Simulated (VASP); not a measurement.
# GaSb (F-43m) in VASP: settings compared

The runs below take GaSb through single point, relaxation of cell and atoms, with r2SCAN, revPBE+D3(BJ).

Everything below comes from runs of VASP 6.6.1. Logs are shortened: lines on timing, memory, paths and dates and some standing lists are left out, and cuts for length are marked.

**The experiment to reproduce.**

A printed reference work, data compilation reports, for a bulk crystal of GaSb at 4.2 K: band gap 0.811 eV (direct).

How close the calculation comes is told below.

## Step 1: The cell of the first run

It takes space group F-43m (No. 216, cubic). The conventional cell has a = 6.131 Å, b = 6.131 Å, c = 6.131 Å, α = 90.00°, β = 90.00°, γ = 90.00°. Within 3.5 Å of Ga (site symmetry -43m) lie 4 Sb at 2.65 Å. Within 3.5 Å of Sb (site symmetry -43m) lie 4 Ga at 2.65 Å.

## Step 2: Single point, r2SCAN

The input, POSCAR:

```
GaSb
1.0
    0.0000000000      3.0657085016      3.0657085016
    3.0657085016      0.0000000000      3.0657085016
    3.0657085016      3.0657085016      0.0000000000
Ga Sb
1 1
Direct
    0.0000000000      0.0000000000      0.0000000000
    0.2500000000      0.2500000000      0.2500000000
```

The input, INCAR.step1:

```
SYSTEM = GaSb
  ALGO = Normal
  EDIFF = 1E-5
  ENCUT = 550
  GGA = PE
  GGA_COMPAT = .False.
  ISMEAR = 0
  LASPH = .True.
  LCHARG = .False.
  LREAL = .False.
  LWAVE = .True.
  NBANDS = 16
  NELM = 120
  PREC = Accurate
  SIGMA = 0.01
```

The input, INCAR.step2:

```
SYSTEM = GaSb
  ALGO = Normal
  EDIFF = 1E-6
  ENCUT = 550
  GGA_COMPAT = .False.
  ISIF = 2
  ISMEAR = 0
  ISTART = 1
  LASPH = .True.
  LCHARG = .False.
  LMIXTAU = .True.
  LREAL = .False.
  LWAVE = .False.
  METAGGA = R2SCAN
  NBANDS = 16
  NELM = 120
  PREC = Accurate
  SIGMA = 0.01
```

The input, KPOINTS:

```
k-points
0
Gamma
  6 6 6
  0 0 0
```

Potentials or basis: VASP PAW PBE potentials, release 64 (Ga_d, Sb).

Launch:

```
$ cat potpaw_PBE.64/Ga_d/POTCAR potpaw_PBE.64/Sb/POTCAR > POTCAR
$ cp INCAR.step1 INCAR
$ mpirun -np 1 vasp_std > vasp.out
$ cp INCAR.step2 INCAR
$ mpirun -np 1 vasp_std > vasp.out
```

OUTCAR:

```text
SYSTEM = GaSb
   EDIFF = 1E-6
   ENCUT = 550
   ISIF = 2
   ISMEAR = 0
   ISTART = 1
   LASPH = .True.
   LREAL = .False.
   METAGGA = R2SCAN
   NELM = 120
   PREC = Accurate

 ion  position               nearest neighbor table
   1  0.000  0.000  0.000-   2 2.65   2 2.65   2 2.65   2 2.65
   2  0.250  0.250  0.250-   1 2.65   1 2.65   1 2.65   1 2.65

  LATTYP: Found a face centered cubic cell.
 ALAT       =     6.1314170032

  Lattice vectors:

 A1 = (   0.0000000000,   3.0657085016,   3.0657085016)
 A2 = (   3.0657085016,   0.0000000000,   3.0657085016)
 A3 = (   3.0657085016,   3.0657085016,   0.0000000000)

Analysis of symmetry for initial positions (statically):
=====================================================================
 Subroutine PRICEL returns:
 Original cell was already a primitive cell.

 Routine SETGRP: Setting up the symmetry group for a
 face centered cubic supercell.

 Subroutine GETGRP returns: Found 24 space group operations
 (whereof 24 operations were pure point group operations)
 out of a pool of 48 trial point group operations.

The static configuration has the point symmetry T_d .

Analysis of symmetry for dynamics (positions and initial velocities):
=====================================================================
 Subroutine PRICEL returns:
 Original cell was already a primitive cell.

 Routine SETGRP: Setting up the symmetry group for a
 face centered cubic supercell.

 Subroutine GETGRP returns: Found 24 space group operations
 (whereof 24 operations were pure point group operations)
 out of a pool of 48 trial point group operations.

The dynamic configuration has the point symmetry T_d .

 Subroutine INISYM returns: Found 24 space group operations
 (whereof 24 operations are pure point group operations),
 and found     1 'primitive' translations

----------------------------------------------------------------------------------------

                                     Primitive cell

  volume of cell :      57.6265

  direct lattice vectors                    reciprocal lattice vectors
     0.000000000  3.065708502  3.065708502    -0.163094436  0.163094436  0.163094436
     3.065708502  0.000000000  3.065708502     0.163094436 -0.163094436  0.163094436
     3.065708502  3.065708502  0.000000000     0.163094436  0.163094436 -0.163094436

  length of vectors
     4.335566541  4.335566541  4.335566541     0.282487850  0.282487850  0.282487850

  position of ions in fractional coordinates (direct lattice)
     0.000000000  0.000000000  0.000000000
     0.250000000  0.250000000  0.250000000

  ion indices of the primitive-cell ions
   primitive index   ion index
                 1           1
                 2           2

----------------------------------------------------------------------------------------

 KPOINTS: k-points

Automatic generation of k-mesh.
 Grid dimensions read from file:
 generate k-points for:    6    6    6

 Generating k-lattice:

  Cartesian coordinates                     Fractional coordinates (reciprocal lattice)
    -0.027182406  0.027182406  0.027182406     0.166666667  0.000000000  0.000000000
     0.027182406 -0.027182406  0.027182406     0.000000000  0.166666667  0.000000000
     0.027182406  0.027182406 -0.027182406     0.000000000  0.000000000  0.166666667

  Length of vectors
     0.047081308  0.047081308  0.047081308

  Shift w.r.t. Gamma in fractional coordinates (k-lattice)
     0.000000000  0.000000000  0.000000000

 Subroutine IBZKPT returns following result:
 ===========================================

 Found     16 irreducible k-points:

 Following reciprocal coordinates:
            Coordinates               Weight
  0.000000  0.000000  0.000000      1.000000
  0.166667  0.000000  0.000000      8.000000
  0.333333  0.000000  0.000000      8.000000
  0.500000  0.000000  0.000000      4.000000
  0.166667  0.166667  0.000000      6.000000
  0.333333  0.166667  0.000000     24.000000
[... 8 lines left out ...]
 -0.333333  0.333333  0.166667     24.000000
 -0.333333  0.500000  0.166667     12.000000
   k-points           NKPTS =     16   k-points in BZ     NKDIM =     16   number of bands    NBANDS=     16
   number of dos      NEDOS =    301   number of ions     NIONS =      2
   total plane-waves  NPLWV =  46656
   dimension x,y,z NGX =    36 NGY =   36 NGZ =   36
   dimension x,y,z NGXF=    72 NGYF=   72 NGZF=   72
   ions per type =               1   1
   NGX,Y,Z   is equivalent  to a cutoff of  13.80, 13.80, 13.80 a.u.
   NGXF,Y,Z  is equivalent  to a cutoff of  27.61, 27.61, 27.61 a.u.
 SYSTEM =  GaSb
   PREC   = accura    normal or accurate (medium, high low for compatibility)
   ISTART =      1    job   : 0-new  1-cont  2-samecut
   ICHARG =      0    charge: 1-file 2-atom 10-const
   ISPIN  =      1    spin polarized calculation?
   LNONCOLLINEAR =      F non collinear calculations
   LSORBIT =      F    spin-orbit coupling
   LASPH  =      T    aspherical Exc in radial PAW
   ENCUT  =  550.0 eV  40.42 Ry    6.36 a.u.   8.29  8.29  8.29*2*pi/ulx,y,z
   NELM   =    120;   NELMIN=  2; NELMDL=  0     # of ELM steps
   EDIFF  = 0.1E-05   stopping-criterion for ELM
   LREAL  =      F    real-space projection
   EDIFFG = 0.1E-04   stopping-criterion for IOM
   NSW    =      0    number of steps for IOM
   IBRION =     -1    ionic relax: 0-MD 1-quasi-New 2-CG
   NFREE  =      0    steps in history (QN), initial steepest desc. (CG)
   ISIF   =      2    stress and relaxation
   ISYM   =      2    0-nonsym 1-usesym 2-fastsym
   POTIM  = 0.5000    time-step for ionic-motion
   TEBEG  =    0.0;   TEEND  =   0.0 temperature during run
   PSTRESS=    0.0 pullay stress
   NELECT =      18.0000    total number of electrons
   NUPDOWN=      -1.0000    fix difference up-down
   EMIN   =  10.00;   EMAX   =-10.00  energy-range for DOS
   EFERMI =   0.00;   METHOD = LEGACY
   ISMEAR =     0;   SIGMA  =   0.01  broadening in eV -4-tet -1-fermi 0-gaus
   EFERMI_NEDOS =   21; number of points for ismear=-14 and -15
   IALGO  =     38    algorithm
   IMIX   =      4    mixing-type and parameters
     AMIX     =   0.40;   BMIX     =  1.00
     AMIX_MAG =   1.60;   BMIX_MAG =  1.00
  volume/ion in A,a.u.               =      28.81       194.44
  Fermi-wavevector in a.u.,A,eV,Ry     =   1.110772  2.099054 16.787056  1.233814
  Thomas-Fermi vector in A             =   2.247327
   LORBIT       =      0    0 simple, 1 ext, 2 COOP (PROOUT), +10 PAW based schemes
   METAGGA = R2SCAN    functional components
   LHFCALC =     F    Hartree Fock is set to
   AEXX    =    0.0000 exact exchange contribution
   IVDW    =     0    specifies the selected vdW correction
   LEPSILON=     F    determine dielectric tensor
   LRPA    =     F    only Hartree local field effects (RPA)
 non-spin polarized calculation
 Gauss-broadening in eV      SIGMA  =   0.01
  energy-cutoff  :      550.00
  volume of cell :       57.63
 maximum number of plane-waves:      1711
 NGX is ok and might be reduce to    36

 number of electron      18.0000004 magnetization

 Free energy of the ion-electron system (eV)
  ---------------------------------------------------
  ext. energy  EPLUGINS =         0.00000000
  ---------------------------------------------------
  free energy    TOTEN  =       -37.57911838 eV

  energy without entropy =      -37.57911838  energy(sigma->0) =      -37.57911838

 E-fermi :   4.6699     XC(G=0):  -9.6875

 val. band max:        4.6233046146   @ k =   0.0000   0.0000   0.0000
 cond. band min:       5.0222160301   @ k =   0.0000   0.0000   0.0000
 fundamental gap:      0.3989114155
 Fermi energy:         4.6699237198

 k-point     1 :       0.0000    0.0000    0.0000
  band No.  band energies     occupation
      1     -10.8710      2.00000
      2     -10.8710      2.00000
      3     -10.8710      2.00000
      4     -10.8154      2.00000
      5     -10.8154      2.00000
      6      -7.2603      2.00000
[... 8 lines left out ...]
     15      13.6278      0.00000
     16      13.6278      0.00000

 k-point     2 :       0.1667    0.0000    0.0000
  band No.  band energies     occupation
      1     -10.8784      2.00000
      2     -10.8677      2.00000
      3     -10.8677      2.00000
      4     -10.8157      2.00000
      5     -10.8157      2.00000
      6      -6.9649      2.00000
[... 8 lines left out ...]
     15      12.6608      0.00000
     16      12.6608      0.00000

 k-point     3 :       0.3333    0.0000    0.0000
  band No.  band energies     occupation
      1     -10.8929      2.00000
      2     -10.8619      2.00000
      3     -10.8619      2.00000
      4     -10.8156      2.00000
      5     -10.8156      2.00000
      6      -6.1770      2.00000
[... 8 lines left out ...]
     15      13.1919      0.00000
     16      13.1919      0.00000

 k-point     4 :       0.5000    0.0000    0.0000
  band No.  band energies     occupation
      1     -10.9000      2.00000
      2     -10.8594      2.00000
      3     -10.8594      2.00000
      4     -10.8151      2.00000
      5     -10.8151      2.00000
      6      -5.5557      2.00000
[... 8 lines left out ...]
     15      15.0979      0.00000
     16      15.0979      0.00000

 k-point     5 :       0.1667    0.1667    0.0000
  band No.  band energies     occupation
      1     -10.8841      2.00000
      2     -10.8646      2.00000
      3     -10.8646      2.00000
      4     -10.8179      2.00000
      5     -10.8143      2.00000
      6      -6.8639      2.00000
[... 8 lines left out ...]
     15      12.7231      0.00000
     16      14.0041      0.00000

 k-point     6 :       0.3333    0.1667    0.0000
  band No.  band energies     occupation
      1     -10.8960      2.00000
      2     -10.8595      2.00000
      3     -10.8584      2.00000
      4     -10.8196      2.00000
      5     -10.8136      2.00000
      6      -6.2217      2.00000
[... 8 lines left out ...]
     15      13.8727      0.00000
     16      14.2824      0.00000

 k-point     7 :       0.5000    0.1667    0.0000
  band No.  band energies     occupation
      1     -10.9033      2.00000
      2     -10.8569      2.00000
      3     -10.8555      2.00000
      4     -10.8183      2.00000
      5     -10.8144      2.00000
      6      -5.4136      2.00000
[... 8 lines left out ...]
     15      15.0189      0.00000
     16      15.1276      0.00000

 k-point     8 :      -0.3333    0.1667    0.0000
  band No.  band energies     occupation
      1     -10.9002      2.00000
      2     -10.8580      2.00000
      3     -10.8575      2.00000
      4     -10.8165      2.00000
      5     -10.8160      2.00000
      6      -5.6520      2.00000
[... 8 lines left out ...]
     15      13.3691      0.00000
     16      14.9825      0.00000

 k-point     9 :      -0.1667    0.1667    0.0000
  band No.  band energies     occupation
      1     -10.8888      2.00000
      2     -10.8641      2.00000
      3     -10.8617      2.00000
      4     -10.8171      2.00000
      5     -10.8151      2.00000
      6      -6.4952      2.00000
[... 8 lines left out ...]
     15      13.5322      0.00000
     16      13.6226      0.00000

 k-point    10 :       0.3333    0.3333    0.0000
  band No.  band energies     occupation
      1     -10.9075      2.00000
      2     -10.8515      2.00000
      3     -10.8515      2.00000
      4     -10.8243      2.00000
      5     -10.8120      2.00000
      6      -5.7543      2.00000
[... 8 lines left out ...]
     15      15.1318      0.00000
     16      15.8450      0.00000

 k-point    11 :       0.5000    0.3333    0.0000
  band No.  band energies     occupation
      1     -10.9127      2.00000
      2     -10.8494      2.00000
      3     -10.8481      2.00000
      4     -10.8246      2.00000
      5     -10.8123      2.00000
      6      -5.0069      2.00000
[... 8 lines left out ...]
     15      15.4867      0.00000
     16      16.0435      0.00000

 k-point    12 :      -0.3333    0.3333    0.0000
  band No.  band energies     occupation
      1     -10.9086      2.00000
      2     -10.8529      2.00000
      3     -10.8510      2.00000
      4     -10.8203      2.00000
      5     -10.8150      2.00000
      6      -4.9428      2.00000
[... 8 lines left out ...]
     15      13.1711      0.00000
     16      17.2616      0.00000

 k-point    13 :       0.5000    0.5000    0.0000
  band No.  band energies     occupation
      1     -10.9182      2.00000
      2     -10.8448      2.00000
      3     -10.8448      2.00000
      4     -10.8279      2.00000
      5     -10.8108      2.00000
      6      -4.6757      2.00000
[... 8 lines left out ...]
     15      16.0596      0.00000
     16      16.4921      0.00000

 k-point    14 :       0.5000    0.3333    0.1667
  band No.  band energies     occupation
      1     -10.9051      2.00000
      2     -10.8553      2.00000
      3     -10.8524      2.00000
      4     -10.8210      2.00000
      5     -10.8138      2.00000
      6      -5.5002      2.00000
[... 8 lines left out ...]
     15      14.1736      0.00000
     16      16.2347      0.00000

 k-point    15 :      -0.3333    0.3333    0.1667
  band No.  band energies     occupation
      1     -10.9085      2.00000
      2     -10.8544      2.00000
      3     -10.8497      2.00000
      4     -10.8202      2.00000
      5     -10.8150      2.00000
      6      -4.9414      2.00000
[... 8 lines left out ...]
     15      15.6649      0.00000
     16      15.8783      0.00000

 k-point    16 :      -0.3333    0.5000    0.1667
  band No.  band energies     occupation
      1     -10.9133      2.00000
      2     -10.8507      2.00000
      3     -10.8461      2.00000
      4     -10.8236      2.00000
      5     -10.8134      2.00000
      6      -4.6413      2.00000
[... 8 lines left out ...]
     15      15.1659      0.00000
     16      16.5825      0.00000

------------------------ aborting loop because EDIFF is reached ----------------------------------------

  FORCE on cell =-STRESS in cart. coord.  units (eV):
  Direction    XX          YY          ZZ          XY          YZ          ZX
  --------------------------------------------------------------------------------------
  -------------------------------------------------------------------------------------
  Total        0.0260787      0.0260787      0.0260787     -0.0000000      0.0000000      0.0000000
  in kB        0.7250605      0.7250605      0.7250605     -0.0000000      0.0000000      0.0000000
  external PRESSURE =       0.7250605 kB  Pullay stress =       0.0000000 kB

 VOLUME and BASIS-vectors are now :
 -----------------------------------------------------------------------------
  energy-cutoff  :      550.00
  volume of cell :       57.63
      direct lattice vectors                 reciprocal lattice vectors
     0.000000000  3.065708502  3.065708502    -0.163094436  0.163094436  0.163094436
     3.065708502  0.000000000  3.065708502     0.163094436 -0.163094436  0.163094436
     3.065708502  3.065708502  0.000000000     0.163094436  0.163094436 -0.163094436

 POSITION                                       TOTAL-FORCE (eV/Angst)
 -----------------------------------------------------------------------------------
      0.00000      0.00000      0.00000         0.000000      0.000000      0.000000
      1.53285      1.53285      1.53285        -0.000000     -0.000000     -0.000000
 -----------------------------------------------------------------------------------
    total drift:                                0.000000      0.000000      0.000000

  FREE ENERGIE OF THE ION-ELECTRON SYSTEM (eV)
  ---------------------------------------------------
  free  energy   TOTEN  =       -37.5791183775 eV

  energy  without entropy=      -37.5791183775  energy(sigma->0) =      -37.57911838
```

It took 74 s on 1 thread of Intel Xeon 8481C, shared host; peak memory 0.21 GiB.

Results:

* Free energy: -37.5791 eV
* Pressure: 0.1 GPa
* Band gap on the k mesh: 0.40 eV

Levels at points of the mesh, in eV from the valence-band top:
| k point | band 5 | band 6 | band 7 | band 8 | band 9 | band 10 | band 11 | band 12 | band 13 | band 14 |
| --- | --- | --- | --- | --- | --- | --- | --- | --- | --- | --- |
| (0.00, 0.00, 0.00) | -15.44 | -11.88 | 0.00 | 0.00 | 0.00 | 0.40 | 2.98 | 2.98 | 2.98 | 6.34 |
| (0.50, 0.00, 0.00) | -15.44 | -10.18 | -6.55 | -1.20 | -1.20 | 0.67 | 4.01 | 4.01 | 6.92 | 9.93 |
| (0.50, 0.50, 0.00) | -15.43 | -9.30 | -7.02 | -2.67 | -2.67 | 1.12 | 1.49 | 9.22 | 9.22 | 10.73 |

Caveat: semilocal functionals underestimate gaps, and a narrow one can read as zero; the PAW data sets were made with another functional, which shifts forces and pressure a little; spin-orbit coupling is left out, which moves the levels of the heavy elements.

## Step 3: Relaxation of cell and atoms, revPBE+D3(BJ)

This run uses another cell than the first one, of 28.62 Å³/atom.

The input, INCAR:

```
SYSTEM = GaSb
PREC = Accurate
ENCUT = 500
EDIFF = 1E-7
ISMEAR = 0
SIGMA = 0.01
LREAL = .FALSE.
LASPH = .TRUE.
NELM = 120
ALGO = Normal
ISIF = 3
LWAVE = .FALSE.
LCHARG = .FALSE.
GGA = RE
IVDW = 12
IBRION = 2
NSW = 60
EDIFFG = -0.01
GGA_COMPAT = .FALSE.
NELMIN = 4
```

The input, KPOINTS:

```
Automatic mesh
0
G
  6 6 6
  0 0 0
```

The input, POSCAR:

```
GaSb
1.0
    0.0000000000      3.0590000000      3.0590000000
    3.0590000000      0.0000000000      3.0590000000
    3.0590000000      3.0590000000      0.0000000000
Ga Sb
1 1
Direct
    0.0000000000      0.0000000000      0.0000000000
    0.2500000000      0.2500000000      0.2500000000
```

Potentials or basis: VASP PAW PBE potentials, release 64 (Ga_d, Sb).

Launch:

```
$ cat potpaw_PBE.64/Ga_d/POTCAR potpaw_PBE.64/Sb/POTCAR > POTCAR
$ mpirun -np 1 vasp_std > vasp.out
```

Wall time 24 s (1 thread of Intel Xeon 8481C, shared host); peak memory 0.2 GiB.

It converged, with:

- Free energy: -7.9894 eV
- Relaxed volume: 28.40 Å³/atom
- Relaxed cell: a = 4.315 Å, b = 4.315 Å, c = 4.315 Å, α = 60.00°, β = 60.00°, γ = 60.00°
- Space group after relaxing (to 0.1 Å): F-43m (No. 216)
- Energy gained by relaxing: 0.3 meV/atom
- Ionic steps: 3
- Pressure after relaxing: 0.0 GPa
- Band gap on the k mesh: 0.16 eV
- Dispersion energy per atom: -0.633 eV

Step by step:
| step | energy change (eV) | largest force (eV/Å) | pressure (GPa) | volume (Å³) |
| --- | --- | --- | --- | --- |
| 1 | 0.0000 | 0.0000 | -0.41 | 57.25 |
| 2 | -0.0005 | 0.0000 | 0.12 | 56.65 |
| 3 | -0.0006 | 0.0000 | 0.01 | 56.79 |

Final structure:
```cif
data_structure
_symmetry_space_group_name_H-M 'P 1'
_symmetry_Int_Tables_number 1
_cell_length_a 4.3146
_cell_length_b 4.3146
_cell_length_c 4.3146
_cell_angle_alpha 60.000
_cell_angle_beta 60.000
_cell_angle_gamma 60.000
_cell_volume 56.79
loop_
_atom_site_label
_atom_site_type_symbol
_atom_site_fract_x
_atom_site_fract_y
_atom_site_fract_z
_atom_site_occupancy
Ga1 Ga 0.00000 0.00000 0.00000 1
Sb1 Sb 0.25000 0.25000 0.25000 1
```

Levels at points of the mesh, in eV from the valence-band top:
```csv
k point,band 7,band 8,band 9,band 10,band 11,band 12
"(0.00, 0.00, 0.00)",0.00,0.00,0.00,0.16,2.78,2.78
"(0.50, 0.00, 0.00)",-6.38,-1.17,-1.17,0.48,3.76,3.76
"(0.50, 0.50, 0.00)",-6.83,-2.60,-2.60,0.95,1.30,8.76
```

Caveat: semilocal functionals underestimate gaps, and a narrow one can read as zero; the PAW data sets were made with another functional, which shifts forces and pressure a little; spin-orbit coupling is left out, which moves the levels of the heavy elements. A k mesh can miss the band edges.

## Step 4: Against experiment

Step 2. Against the measured gap of GaSb, 0.811 eV (direct; 4.2 K; a printed reference work, data compilation), the calculated 0.40 eV is off by -0.41 eV. Spin-orbit coupling on Ga, Sb is left out. The value is that of r2SCAN on a finite k mesh, which can miss the band edges, without temperature or zero-point motion.
